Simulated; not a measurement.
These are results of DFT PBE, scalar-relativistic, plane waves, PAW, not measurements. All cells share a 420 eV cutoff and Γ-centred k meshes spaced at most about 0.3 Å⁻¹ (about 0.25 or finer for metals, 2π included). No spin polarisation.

Temperature and zero-point effects are left out.

Compare these two cells of Hg3P2, each relaxed at this level.

A.

```
Hg P
1.0
     4.36912    0.00000    0.00000
     0.00000    5.59939    0.00000
     0.00000    0.00000    6.34682
Hg P
3 2
Direct
  0.00000 0.00000 0.50000
  0.00000 0.50000 0.00000
  0.00000 0.00000 0.00000
  0.50000 0.50000 0.50000
  0.00000 0.50000 0.50000
```

B.

```
Hg P
1.0
     8.21635    0.00000    0.00000
    -4.10817    7.11557    0.00000
     0.00000    0.00000    5.82328
Hg P
3 2
Direct
  0.50000 0.00000 0.00000
  0.00000 0.50000 0.00000
  0.50000 0.50000 0.00000
  0.33333 0.66667 0.00000
  0.66667 0.33333 0.00000
```

Question: Which form is favoured at zero pressure, and by what margin per atom?

Answer: B is lower, by 30 meV/atom. A has space group Pmmm (No. 47), 31.1 Å³/atom and no gap on its mesh; B has space group P6/mmm (No. 191), 68.1 Å³/atom and no gap. Counting P atoms around Hg (those within 1.25 times the shortest such distance or 1.15 times the sum of covalent radii; a plus sign parts nearer from farther groups; the shortest distance is added where it is long for a bond; a slash parts the counts of unlike sites), A has Hg 2/2+4 from 3.2 Å/4+8 from 4.2 Å and B has Hg 2. A holds P–P chains (shortest 2.18 Å); in B the shortest P–P distance is 4.74 Å. Even the lower one lies +0.37 eV/atom against the reference forms of the elements (uncorrected), so neither is stable at this level. In A, around Hg on its first site lie 2 P at 2.80 Å, 2 Hg at 3.17 Å and 4 P at 3.55 Å; Hg on its second site is surrounded by 2 Hg at 2.80 Å and 2 P at 3.17 Å; around P on its first site lie 2 P at 2.18 Å and 4 Hg at 3.55 Å; 2 more sites not described. In B, Hg is surrounded by 2 P at 2.37 Å; around P lie 3 Hg at 2.37 Å. Both come from invented guesses. The lowest form computed isn't among them: it has space group R-3m (No. 166), 32.7 Å³/atom and lies 296 meV/atom below the best shown.

No dispersion correction is applied, so the spacing and binding between layers, chains or molecules are poorly described (P6/mmm), and this can change margins and order among such cells. These runs have no spin–orbit coupling, which can matter for Hg. Cells relaxed within their symmetry can be saddle points. Some structure types and database cells were kept out of the candidates from the start, so a known form may be missing.
